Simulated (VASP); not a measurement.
# CoO: exchange constants from collinear orders

CoO, Fm-3m (no. 225), 16 atoms in the cell. PBE, collinear orders mapped on a Heisenberg model; PAW potentials Co, O (PBE set).

Supercell matrix: 2, 0, 0, 0, 2, 0, 0, 0, 2; U: none.

## Input

INCAR.step1:
```
ALGO = Normal
AMIX = 0.2
AMIX_MAG = 0.8
BMIX = 1E-4
BMIX_MAG = 1E-4
EDIFF = 1E-6
ENCUT = 450
GGA = PE
ISMEAR = 0
ISPIN = 2
LASPH = True
LCHARG = False
LMAXMIX = 4
LORBIT = 11
LREAL = False
LWAVE = False
MAGMOM = 3 3 3 3 3 3 3 3 0 0 0 0 0 0 0 0
NELM = 200
PREC = Accurate
SIGMA = 0.05
```

INCAR.step2, as INCAR.step1 but for:
```
- MAGMOM = 3 3 3 3 3 3 3 3 0 0 0 0 0 0 0 0
+ MAGMOM = 3 3 3 3 -3 -3 -3 -3 0 0 0 0 0 0 0 0
```

INCAR.step3 to INCAR.step5 change the same tag again: MAGMOM = 3 3 -3 -3 -3 -3 3 3 0 0 0 0 0 0 0 0, 3 3 3 -3 -3 3 -3 -3 0 0 0 0 0 0 0 0, 3 3 3 3 3 -3 -3 -3 0 0 0 0 0 0 0 0.

KPOINTS:
```
k-points
0
Gamma
  4 4 4
```

POSCAR:
```
CoO
1.0
    0.0000000000      4.2630000000      4.2630000000
    4.2630000000      0.0000000000      4.2630000000
    4.2630000000      4.2630000000      0.0000000000
Co O
8 8
Direct
    0.0000000000      0.0000000000      0.0000000000
    0.0000000000      0.0000000000      0.5000000000
    0.0000000000      0.5000000000      0.0000000000
    0.0000000000      0.5000000000      0.5000000000
    0.5000000000      0.0000000000      0.0000000000
    0.5000000000      0.0000000000      0.5000000000
    0.5000000000      0.5000000000      0.0000000000
    0.5000000000      0.5000000000      0.5000000000
    0.2500000000      0.2500000000      0.2500000000
    0.2500000000      0.2500000000      0.7500000000
    0.2500000000      0.7500000000      0.2500000000
    0.2500000000      0.7500000000      0.7500000000
    0.7500000000      0.2500000000      0.2500000000
    0.7500000000      0.2500000000      0.7500000000
    0.7500000000      0.7500000000      0.2500000000
    0.7500000000      0.7500000000      0.7500000000
```

Commands (each step's output is kept before the next begins):
```
cat potpaw_PBE.64/Co/POTCAR potpaw_PBE.64/O/POTCAR > POTCAR
cp INCAR.step1 INCAR
mpirun -np 8 vasp_std > vasp.out
rm WAVECAR CHG
cp INCAR.step2 INCAR
mpirun -np 8 vasp_std > vasp.out
rm WAVECAR CHG
cp INCAR.step3 INCAR
mpirun -np 8 vasp_std > vasp.out
rm WAVECAR CHG
cp INCAR.step4 INCAR
mpirun -np 8 vasp_std > vasp.out
rm WAVECAR CHG
cp INCAR.step5 INCAR
mpirun -np 8 vasp_std > vasp.out
```

## Result

- Lowest order (signs of the moments, atom by atom): ++++----
- Mean-field ordering temperature (K): 730

Magnetic orders; + and - are the signs of the moments in the order of the atoms:

| Order of the moments | Energy (meV per magnetic atom) | Moment (muB) | Gap (eV) | Order kept, with moments over 0.3 muB |
|---|---|---|---|---|
| parallel | 0.0 | 2.53 | 0.00 | yes |
| ++++---- | -144.5 | 2.42 | 0.00 | yes |
| ++----++ | 59.8 | 2.34 | 0.00 | yes |
| +++--+-- | -43.3 | 2.42 | 0.00 | yes |
| +++++--- | -95.6 | 2.43 | 0.00 | yes |

Exchange constants fitted:

| Shell | Distance (Å) | Neighbours | J (meV) |
|---|---|---|---|
| 1 | 3.01 | 12 | 7.43 |
| 2 | 4.26 | 6 | -31.45 |

Energies follow E = E0 - sum over pairs, each counted once, of J e_i.e_j with unit vectors, so a positive J favours parallel moments.

Limits: Mean-field theory gives too high a temperature for these constants; without U all orders come out metallic, so the constants say little if the crystal is an insulator; only collinear orders were run.

VASP 6.6.1 took 413 s on 8 cores (Intel Xeon 6975P-C (Granite Rapids)), a shared host.
